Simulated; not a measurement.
Start of a relaxation of K2NaLaN2:

```xyz
6
Lattice="5.4875 0.0000 0.0000 0.0000 5.4875 0.0000 0.0000 0.0000 5.6576" Properties=species:S:1:pos:R:3 pbc="T T T"
K     2.7437    2.7437    4.3008
K     0.0000    0.0000    2.0510
Na    0.0000    0.0000    4.7199
La    2.7437    2.7437    1.2685
N     2.7437    0.0000    0.2991
N     0.0000    2.7437    0.2991
```

These are results of an electronic-structure code, DFT PBE, scalar-relativistic, plane waves, PAW, not measurements. Cutoff 420 eV, Gaussian smearing, Γ-centred meshes. Cell and atoms relax first on a coarse mesh, the cell is then made exact in the group found at 0.06 to 0.08 Å, and last on a converged mesh; the steps can't lower the symmetry of their start. No spin polarisation.

A guess keeps its type if space group and coordination stay and the shape of the cell changes little (axis ratios within about 15 %, angles within 6°); the volume may change.

Task: Will the relaxed cell still be of the starting type?

Result: It doesn't keep its type. The symmetry stays P4mm (No. 99). The volume per atom grows by 7.0 %, from 28.4 to 30.4 Å³. The shortest distance goes from 2.63 Å (K–La) to 2.41 Å (La–N). The ratio c/a of the conventional cell changes by a factor of 1.78. Counting neighbours within 15 % of an atom's shortest distance, the start has K 1/2, La 5, N 8, Na 6 and the end K 5/9, La 4, N 4, Na 4. In detail, at the end K on its first site has 1 La at 3.25 Å, 4 N at 3.47 Å and 4 Na at 3.72 Å; Na is surrounded by 4 N at 2.45 Å, 1 K at 2.99 Å, 4 La at 3.59 Å and 4 K at 3.72 Å; around La lie 4 N at 2.41 Å, 1 K at 3.25 Å, 4 Na at 3.59 Å and 4 K at 3.61 Å; N is surrounded by 2 La at 2.41 Å, 2 Na at 2.45 Å, 2 K at 3.18 Å, 4 N at 3.27 Å and 2 K at 3.47 Å; 1 more site not described.

```
K Na La N
1.0
     4.62970    0.00000    0.00000
     0.00000    4.62970    0.00000
     0.00000    0.00000    8.50579
K Na La N
2 1 1 2
Direct
  0.50000 0.50000 0.75434
  0.00000 0.00000 0.31471
  0.00000 0.00000 0.96296
  0.50000 0.50000 0.13685
  0.50000 0.00000 0.05903
  0.00000 0.50000 0.05903
```

Energies over the elements count from the elements' standard structures at the same level (N₂ as a molecule), with no fitted energy shifts.

Task: At what energy does it end?

Result: +0.01 eV/atom. The formation energy is too near zero to say whether this cell lies below the elements.

The last run used an 8×8×4 mesh (in the run's order of axes) for its 6-atom cell and Gaussian smearing of 0.10 eV. For metals, differences of a few meV/atom aren't resolved. The cell is a metal run without spin; a magnetic state may lie lower. Symmetry constrained the relaxation, so the result can be a saddle point. Another cell of the same search, in Cm, lies 172 meV/atom lower, so this cell isn't the stable form at this level.

In counts of neighbours, a slash parts the counts of unlike sites.

Timing: 4 of the runs behind this (PBE cell relaxation; inputs of 6 atoms) needed 41 s to 14 min of wall time each, on one thread of Arm Neoverse V1. Launch command: `dft run input.yaml --threads 1 --pin off --max-ram 2560MiB --backend cpu --events-out ev --progress --plain --runs-dir out`. The hosts were shared, and the program was a development build.
